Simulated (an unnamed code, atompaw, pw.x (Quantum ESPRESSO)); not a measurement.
## From atom to crystal: PAW (atompaw) potential for Ra (Z = 88)

- Element: radium
- Generator: atompaw 4.2.0.5
- Type: PAW
- Functional: PBE
- Relativity: scalar-relativistic
- Frozen core: [Xe] 4f14 5d10
- Valence charge: 10
- Reference configuration: 6s2 6p6 6d0 7s2 7p0
- Partial waves: 6s (bound): rc 3.00 bohr; 7s (bound): rc 3.00 bohr; 6p (bound): rc 2.25 bohr; 7p (bound, empty): rc 3.00 bohr; 6d (bound, empty): rc 3.00 bohr; 6d channel at 0.4 Ry: rc 3.00 bohr
- Local potential: ultrasoft scheme with l = 3 at 0 Ry, radius 2.55 bohr
- Core correction: smooth core density matched at 1.95 bohr
- Augmentation charge: besselshape compensation charge, radius 2.85 bohr; PAW radius 3.00 bohr; waves and projectors: custom polynom vanderbiltortho

Atomic tests: cutoffs needed: 10 Ry and 18 Ry (the cutoffs (Ry, on a coarse ladder) from which the occupation-weighted sum of valence levels, in a spherical-Bessel basis at the reference potential, stays within 10 and 1 mRy of its value at 400 Ry); ghost test: no extra level below or beside the all-electron valence levels (s, p, d, f tested) (spherical-Bessel basis up to 400 Ry, 20 bohr box); lowest eigenvalue of the overlap operator: 0.53 (s channel).

Crystal test: bcc Ra in pw.x 7.5, no spin, 9³ k-points, Fermi–Dirac smearing 0.01 Ry, cutoffs 40/400 Ry. The reference is all-electron LAPW (unnamed code) with the same functional, mesh and smearing; V0 and B0 come from Birch–Murnaghan fits to the pressures at five volumes. Errors are pseudo minus all-electron; Δ is the rms difference of the E(V) curves that follow from these fits, minima aligned, over ±6 % about the mean V0. Mesh and smearing are coarse, so the numbers serve the comparison and aren't converged zero-temperature values; the lattice is a test structure that the element need not adopt.

All-electron: a0 = 5.221 Å (V0 = 71.15 Å³/atom), B0 = 7.5 GPa.

Problem. How far does the potential miss the all-electron equation of state?

Solution. mean pressure error (GPa): -0.02; a0 (Å): 5.217; a0 error (%): -0.08; B0 error (%): -0.3; Δ (meV/atom): 0.3. The logarithmic derivative shows an extra or strongly shifted pseudo pole above the reference energy (s near 0.67 Ry).

```csv
V (Å³/atom),P all-electron (GPa),P pseudo (GPa)
64.820,0.81,0.79
66.526,0.56,0.54
68.232,0.34,0.32
69.938,0.13,0.11
71.644,-0.05,-0.07
```

Problem. At the middle volume, how do free energy and pressure move when the wave cutoff is lowered (ecutrho held at 400 Ry)?

Solution.

| cutoff (Ry) | shift of F (meV/atom) | shift of P (GPa) |
| --- | --- | --- |
| 18 | +7.0 | -0.08 |
| 24 | +3.0 | -0.01 |
| 32 | +0.3 | -0.01 |

Input at the middle volume:

```
&control
  calculation='scf', prefix='x', pseudo_dir='./', outdir='./tmp', tstress=.true., disk_io='low'
/
&system
  ibrav=0, nat=1, ntyp=1, ecutwfc=40, ecutrho=400, nbnd=12,
  occupations='smearing', smearing='fd', degauss=0.01
/
&electrons
  conv_thr=1e-09, mixing_beta=0.4, electron_maxstep=70
/
ATOMIC_SPECIES
Ra 1.0 Ra.UPF
CELL_PARAMETERS angstrom
  -2.57420247 2.57420247 2.57420247
  2.57420247 -2.57420247 2.57420247
  2.57420247 2.57420247 -2.57420247
ATOMIC_POSITIONS crystal
Ra 0.0000 0.0000 0.0000
K_POINTS automatic
9 9 9 0 0 0
```

```bash
pw.x < Ra.scf.in > Ra.scf.out
```

Lines of the output:

```
Message from routine setup:
     using ibrav=0 with symmetry is DISCOURAGED, use correct ibrav instead
     lattice parameter (alat)  =       8.4256  a.u.
     unit-cell volume          =     460.4524 (a.u.)^3
     number of electrons       =        10.00
     number of Kohn-Sham states=           12
     kinetic-energy cutoff     =      40.0000  Ry
     charge density cutoff     =     400.0000  Ry
     scf convergence threshold =      1.0E-09
     Exchange-correlation= SLA PW PBX PBC
     number of k points=    35  Fermi-Dirac smearing, width (Ry)=  0.0100
     iteration #  1     ecut=    40.00 Ry     beta= 0.40
     total energy              =    -910.89687375 Ry
     estimated scf accuracy    <       0.00203901 Ry
     iteration #  2     ecut=    40.00 Ry     beta= 0.40
     total energy              =    -910.89698031 Ry
     estimated scf accuracy    <       0.00049274 Ry
     iteration #  3     ecut=    40.00 Ry     beta= 0.40
     total energy              =    -910.89703888 Ry
     estimated scf accuracy    <       0.00002232 Ry
     iteration #  4     ecut=    40.00 Ry     beta= 0.40
     c_bands:  1 eigenvalues not converged
     total energy              =    -910.89704747 Ry
     estimated scf accuracy    <       0.00000124 Ry
     iteration #  5     ecut=    40.00 Ry     beta= 0.40
     total energy              =    -910.89704796 Ry
     estimated scf accuracy    <       0.00000042 Ry
     iteration #  6     ecut=    40.00 Ry     beta= 0.40
     total energy              =    -910.89704799 Ry
     estimated scf accuracy    <          8.0E-09 Ry
     iteration #  7     ecut=    40.00 Ry     beta= 0.40
     total energy              =    -910.89704799 Ry
     estimated scf accuracy    <          2.8E-09 Ry
     iteration #  8     ecut=    40.00 Ry     beta= 0.40
     total energy              =    -910.89704800 Ry
     estimated scf accuracy    <          7.2E-09 Ry
     iteration #  9     ecut=    40.00 Ry     beta= 0.40
     the Fermi energy is     6.0711 ev
!    total energy              =    -910.89704800 Ry
     estimated scf accuracy    <          7.0E-10 Ry
     smearing contrib. (-TS)   =      -0.00523385 Ry
     The total energy is F=E-TS. E is the sum of the following terms:
     one-electron contribution =      -7.95029118 Ry
     hartree contribution      =       7.80895341 Ry
     xc contribution           =     -10.26533143 Ry
     ewald contribution        =     -37.40574856 Ry
     one-center paw contrib.   =    -863.07939638 Ry
     convergence has been achieved in   9 iterations
          total   stress  (Ry/bohr**3)                   (kbar)     P=        3.15
```

The run at the middle volume (35 k-points, 9 iterations) took about 22 s on one core of a shared host (Intel(R) Xeon(R) Platinum 8375C CPU @ 2.90GHz, 128 threads, 992 GiB, load 47).
